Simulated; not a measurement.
# Li started on a Mg site and Li started on a Mg site, 5.16 Å apart on the ideal sites in rocksalt MgO, 64 atoms, charge 0

All numbers come from an electronic-structure code (PAW, plane waves, no spin–orbit coupling) at the single k point (¼, ¼, ¼) without its symmetry partners. The atoms were relaxed with PBEsol in a fixed cell; other functionals are single points on those atoms unless said otherwise. The valence top and gap of the host come from its small cell on a dense mesh, with the band extrema sought between the mesh points, lined up by the mean potential, PBEsol gap 4.62 eV, r²SCAN gap 5.61 eV.

Relaxed structure:

```
O Mg Li
1.0
     8.42881    0.00000    0.00000
     0.00000    8.42881    0.00000
     0.00000    0.00000    8.42881
O Mg Li
32 30 2
Direct
  0.24974 0.99387 0.00001
  0.24930 0.99877 0.49989
  0.24937 0.50517 0.00004
  0.24446 0.50023 0.50013
  0.75006 0.99889 0.00012
  0.75073 0.99956 0.50003
  0.75083 0.50032 0.00028
  0.75578 0.49988 0.50016
  0.99421 0.24940 0.99998
  0.99913 0.24893 0.49989
  0.99923 0.74973 0.00010
  0.99990 0.75037 0.50004
  0.50550 0.24902 0.00001
  0.50059 0.24414 0.50014
  0.50068 0.75049 0.00026
  0.50021 0.75539 0.50016
  0.99996 0.99960 0.24971
  0.99996 0.99960 0.75018
  0.00009 0.49962 0.24929
  0.00012 0.49950 0.75079
  0.49997 0.99974 0.24930
  0.49985 0.99976 0.75079
  0.49996 0.49960 0.24461
  0.49996 0.49962 0.75588
  0.25003 0.24968 0.25557
  0.25001 0.24967 0.74425
  0.25002 0.74954 0.25087
  0.25010 0.74950 0.74935
  0.74989 0.24965 0.25085
  0.74984 0.24976 0.74937
  0.75000 0.74966 0.25044
  0.75001 0.74966 0.74996
  0.00289 0.00253 0.00000
  0.00042 0.00006 0.49991
  0.00305 0.49653 0.00009
  0.00028 0.49916 0.50004
  0.49685 0.00268 0.00006
  0.49950 0.99996 0.50007
  0.49690 0.49659 0.00015
  0.25297 0.25263 0.49991
  0.25046 0.74930 0.00008
  0.25309 0.74660 0.50008
  0.74965 0.25012 0.00010
  0.74692 0.25275 0.50008
  0.74956 0.74920 0.00021
  0.74709 0.74675 0.50013
  0.25041 0.00261 0.24735
  0.25044 0.00260 0.75256
  0.25274 0.49688 0.25008
  0.25290 0.49678 0.75012
  0.74954 0.00010 0.25006
  0.74945 0.00016 0.75008
  0.74705 0.49922 0.25280
  0.74700 0.49921 0.74762
  0.00295 0.25006 0.24733
  0.00294 0.25008 0.75256
  0.00044 0.74921 0.25006
  0.00050 0.74913 0.75007
  0.49721 0.25239 0.25011
  0.49710 0.25255 0.75008
  0.49956 0.74669 0.25280
  0.49954 0.74668 0.74763
  0.49920 0.49886 0.50038
  0.25075 0.25037 0.99996
```

Chemical potentials μ are those of reference phases of the elements at zero temperature by the same functional (the usual solids, diamond for C, grey Sn, and the molecules H2, N2, O2, F2, Cl2, Br2 and S8).

```tsv
functional	E(defect) − E(host) − Σ nμ + q·E_VBM (eV)	monopole (eV)	alignment (eV)	formation energy at E_F = VBM (eV)	moment (μB)	wall time, shared host
PBEsol	6.84	0.00	0.00	6.84	2.0	4.2 s on NVIDIA GB200 (relaxation)
```

**Question.** Estimate the formation energy and moment that r²SCAN gives on these atoms.

**Answer.** 7.59 eV at E_F = VBM, moment 2.0 μB.

r²SCAN one-electron levels near the gap (the ten most localised at most), from the host's valence top:

```
level (eV)  spin  filling  atoms sharing it  element of the atom with most weight
     -0.30  down     1.00              21.4                                spread
     -0.29    up     1.00              34.8                                spread
     -0.28    up     1.00              35.0                                spread
     -0.10  down     0.00              34.0                                spread
     -0.09  down     0.00              31.3                                spread
```

PBEsol tends to spread a hole over several anions where a hybrid would trap it on one, and single points on PBEsol atoms lack that distortion.

All elements are taken at their own reference at once; growth conditions shift these energies, within the limits that competing phases set.

One k point and a cell of this size can leave errors of several tenths of an eV in such numbers.
